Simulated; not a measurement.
Method: DFT PBE, scalar-relativistic, plane waves, PAW. All cells share a 420 eV cutoff and Γ-centred k meshes spaced at most about 0.3 Å⁻¹ (about 0.25 or finer for metals, 2π included). No spin polarisation in the final relaxations.

Each of these unrelaxed guesses is relaxed in cell and atoms within its symmetry. A guess keeps its type if space group and coordination stay and the shape of the cell changes little (axis ratios within about 15 %, angles within 6°); the volume may change.

1. ZnCd2TeO2

Space group P4/mmm (No. 123). a = 4.221 Å, b = 4.221 Å, c = 6.715 Å, α = 90.00°, β = 90.00°, γ = 90.00°
```json
{"atom": "Zn", "site": "1b", "symmetry": "4/mmm", "x": "0.0000", "y": "0.0000", "z": "0.5000"}
{"atom": "Cd", "site": "2h", "symmetry": "4mm", "x": "0.5000", "y": "0.5000", "z": "0.7049"}
{"atom": "Te", "site": "1c", "symmetry": "4/mmm", "x": "0.5000", "y": "0.5000", "z": "0.0000"}
{"atom": "O", "site": "2g", "symmetry": "4mm", "x": "0.0000", "y": "0.0000", "z": "0.7136"}
```

2. TaAl3N4

Space group P4/mmm (No. 123). a = 3.333 Å, b = 3.333 Å, c = 9.428 Å, α = 90.00°, β = 90.00°, γ = 90.00°
```tsv
atom	site	symmetry	x	y	z
Ta	1d	4/mmm	0.5000	0.5000	0.5000
Al	2g	4mm	0.0000	0.0000	0.2500
Al	1c	4/mmm	0.5000	0.5000	0.0000
N	1a	4/mmm	0.0000	0.0000	0.0000
N	2h	4mm	0.5000	0.5000	0.2500
N	1b	4/mmm	0.0000	0.0000	0.5000
```

3. TaAl3N4

Space group P-6m2 (No. 187). a = 6.270 Å, b = 6.270 Å, c = 3.077 Å, α = 90.00°, β = 90.00°, γ = 120.00°
| atom | site | symmetry | x | y | z |
| --- | --- | --- | --- | --- | --- |
| Ta | 1f | -6m2 | 0.6667 | 0.3333 | 0.5000 |
| Al | 3k | mm2 | 0.1667 | 0.3333 | 0.5000 |
| N | 1a | -6m2 | 0.0000 | 0.0000 | 0.0000 |
| N | 3j | mm2 | 0.0000 | 0.5000 | 0.0000 |

4. TiSn2O6 (collinear spin from parallel moments)

Space group C2/m (No. 12). a = 15.313 Å, b = 3.207 Å, c = 5.086 Å, α = 90.00°, β = 91.96°, γ = 90.00°
```
atom  site  symmetry       x       y       z
  Ti    2c       2/m  0.0000  0.0000  0.5000
  Sn    4i         m  0.3423  0.0000  0.9799
   O    4i         m  0.4365  0.0000  0.6851
   O    4i         m  0.2748  0.5000  0.7974
   O    4i         m  0.0976  0.0000  0.8085
```

Q: Which guesses survive the relaxation?

A: Guesses 2, 3 and 4 keep their type.

```csv
guess,kept,start group,end group,V start (Å³/atom),V end,"b/a and c/a, end over start",nearest neighbours start,nearest neighbours end
1,no,P4/mmm,P4/mmm,19.9,19.5,"1.00, 2.12","Cd 1, O 1, Te 2, Zn 2","Cd 4, O 1, Te 6, Zn 2"
2,yes,P4/mmm,P4/mmm,13.1,9.3,"1.00, 1.01","Al 6, N 6, Ta 6","Al 6, N 6, Ta 6"
3,yes,P-6m2,P-6m2,13.1,9.7,"1.00, 0.96","Al 6, N 6, Ta 6","Al 6, N 6, Ta 6"
4,yes,C2/m,C2/m,13.9,12.5,"1.00, 0.97","O 3, Sn 6, Ti 6","O 3, Sn 6, Ti 6"
```

Neighbours count within 15 % of an atom's shortest distance; end groups are read at 0.02 Å (0.05 Å in metals).

Spin–orbit coupling, which can matter for Ta and Te, is left out. Cells relaxed within their symmetry can be saddle points.

Run times: 4 of the runs behind this (PBE cell relaxation; inputs of 6 to 9 atoms) took 32 s to 2.9 min of wall time each, on 1 to 4 threads of various Intel Xeon processors. Launch command of the longest: `dft run input.yaml --threads 1 --pin off --max-ram 2560MiB --backend cpu --events-out ev --progress --plain --runs-dir out`. The hosts were shared, and the program was a development build.
